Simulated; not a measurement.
# FeB-type ThSi

Level of theory: DFT, PBE, scalar-relativistic, no spin polarisation; plane waves to 420 eV with PAW datasets, 4×8×6 k-mesh, Gaussian smearing of 0.05 eV; PAW files: the program's generated set soft_2.

```
Th Si
1.0
     7.92393    0.00000    0.00000
     0.00000    4.15733    0.00000
     0.00000    0.00000    5.89965
Th Si
4 4
Direct
  0.82025 0.25000 0.12427
  0.32025 0.25000 0.37573
  0.17975 0.75000 0.87573
  0.67975 0.75000 0.62427
  0.96181 0.25000 0.62822
  0.46181 0.25000 0.87178
  0.03819 0.75000 0.37178
  0.53819 0.75000 0.12822
```

The start was a prototype's sites filled with these elements; the Crystallography Open Database holds the compound in this structure.

The run above is the reference. The same cell was run again with other input settings; several of them aren't fit for production, so the rows show the settings' effect and aren't properties of the material.

| keys changed | outcome | ΔE (meV/atom) | P (GPa) | gap on the mesh (eV) | cell moment (μB) | largest force component (eV/Å) | SCF iterations | rough core-seconds | new warnings |
| --- | --- | --- | --- | --- | --- | --- | --- | --- | --- |
| none (reference) | converged | 0.0 | 0.0 | metal | – | 0.002 | – | – | – |
| hamiltonian.hubbard: {"sites": [{"species": "Th", "l": "f", "u_eff": 8.0}], "double_counting": "fll"}; scf.occupations.width: 0.05 → null; scf.occupations.method: "gaussian" → "tetrahedron_uncorrected" | converged | – | 4.5 | metal | – | 0.128 | 7 | 50 | band table not solved further; filled band counts differ across k points |
| scf.occupations.method: "gaussian" → "cold" | converged | 0.0 | 0.0 | metal | – | 0.005 | 6 | 30 | – |
| basis.ecutwfc: 420 → "14.7 Ry"; kpoints.mp_grid.shift: [0.5, 0.5, 0.5] | converged | 983.5 | 1.3 | metal | – | 0.029 | 6 | 4 | cutoff below recommended |
| scf.occupations.width: 0.05 → null; scf.occupations.method: "gaussian" → "tetrahedron"; hamiltonian.pseudopotentials: {"kind": "nc", "accuracy": "standard"} | converged | – | 2.6 | metal | – | 0.070 | 7 | 60 | band table not solved further; cutoff below recommended; tetrahedron derivatives may miss energy slope |
| kpoints.mp_grid.shift: [0.5, 0.5, 0.5]; scf.eigensolver.kind: "davidson"; basis.precision: "f64" | converged | -2.0 | 0.0 | metal | – | 0.027 | 8 | 23 | – |
| crystal.symmetry: {"detect": false} | converged | 0.0 | 0.0 | metal | – | 0.002 | 6 | 80 | – |
| scf.convergence.dr2_threshold: 0.0001 | converged | 0.0 | 0.0 | metal | – | 0.002 | 6 | 30 | force scf threshold loose; stress scf threshold loose |

ΔE is the energy with the smearing extrapolated to zero. It is left out where the change alters the Hamiltonian or the spin treatment. The varied runs start from atomic densities (corrected by the program's trained start where that serves), with the default search for lower states unless a row changes it.

(1) What happens with these changes: kpoints.mp_grid.grid: [4, 8, 6] → [6, 12, 9]; scf.eigensolver.kind: "davidson"; basis.precision: "f64"?

Answer:

(1) outcome converged, ΔE (meV/atom) -1.4, P (GPa) 0.0, gap on the mesh (eV) metal, largest force component (eV/Å) 0.026, SCF iterations 8, rough core-seconds 130.

Other pseudopotential files need their own cutoff; where it is too low, pressure and moments show the cutoff and not the files.

1 further run (cut off, refused for memory, with changed atoms or starts, or in doubt) is left out.

Of the reference: For elements this heavy, spin–orbit coupling would shift levels and gaps; it isn't included here.

Hardware for the timed runs behind this: 4 threads of Arm Neoverse V1. The hosts were shared, and the program was a development build.
